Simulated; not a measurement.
A generator proposed this cell of MoBrF3.

```
Mo Br F
1.0
     4.14527    0.00000    0.00000
     0.00000    4.14527    0.00000
     0.00000    0.00000    4.41179
Mo Br F
1 1 3
Cartesian
  2.0726 2.0726 2.3744
  0.0000 0.0000 0.0000
  2.0726 2.0726 0.4985
  2.0726 0.0000 2.7133
  0.0000 2.0726 2.7133
```

The calculation used an electronic-structure code, DFT PBE, scalar-relativistic, plane waves, PAW. Cutoff 420 eV; k points 4×4×4 on the computed 5-atom cell (Γ-centred); Gaussian smearing, width 0.10 eV; collinear spin from starting moments 1.0 0.0 0.0 0.0 0.0 μB.

The zero of energy is the elements' standard structures at the same level (F₂ as a molecule); no fitted shifts are applied. The references include crystalline Br.

**Question.** Estimate its pressure, forces and energy as it stands.

**Answer.** The pressure is 4.6 GPa (the mean over three directions, positive in compression), the largest force is 1.96 eV/Å, and the energy is −1.23 eV/atom against the elements. The shortest distance is 1.88 Å.

**Question.** How much does it gain on relaxing, and where does it end?

**Answer.** Relaxing gains about 0.28 eV/atom (the start's value is from the coarse mesh, so the gain is rough) in 46 ionic steps and ends at −1.50 eV/atom on the finer mesh. The symmetry stays P4mm (No. 99). The volume per atom grows by 37.0 %, from 15.2 to 20.8 Å³. The shortest distance goes from 1.88 Å (Mo–F) to 1.85 Å (Mo–F). The ratio c/a of the conventional cell changes by a factor of 1.56. Conventional cell: a = 3.974 Å, c = 6.580 Å. Around Mo lie 1 F at 1.85 Å, 4 F at 2.00 Å and 4 Br at 3.51 Å; Br is surrounded by 4 F at 3.09 Å, 4 Mo at 3.51 Å, 4 F at 3.85 Å and 4 Br at 3.97 Å; around F on a site of symmetry 4mm lie 1 Mo at 1.85 Å, 4 F at 2.54 Å and 4 Br at 3.85 Å; 1 more site not described.

The last run used collinear spin, a 10×10×6 mesh (in the run's order of axes) for its 5-atom cell and Gaussian smearing of 0.10 eV. No dispersion correction is applied, so the spacing and binding between layers, chains or molecules are poorly described. The reference form of Br is held partly by dispersion forces, which this level lacks. The magnetic state reached may not be the lowest. The relaxation can't lower the symmetry of the start. A structure relaxed within its symmetry needn't be a true minimum.

Wall-clock times with 5 atoms in the input, where recorded: PBE single point, 6.4 s; PBE cell relaxation (3 runs), 71 s to 9 min each. They ran on one thread of Intel Xeon 6975P-C (Granite Rapids). Launch command: `dft run input.yaml --threads 1 --pin off --max-ram 2560MiB --backend cpu --events-out ev --progress --plain --runs-dir out`. Each time covers all that its run computed. The hosts were shared, so the times are rough. The program was a development build.
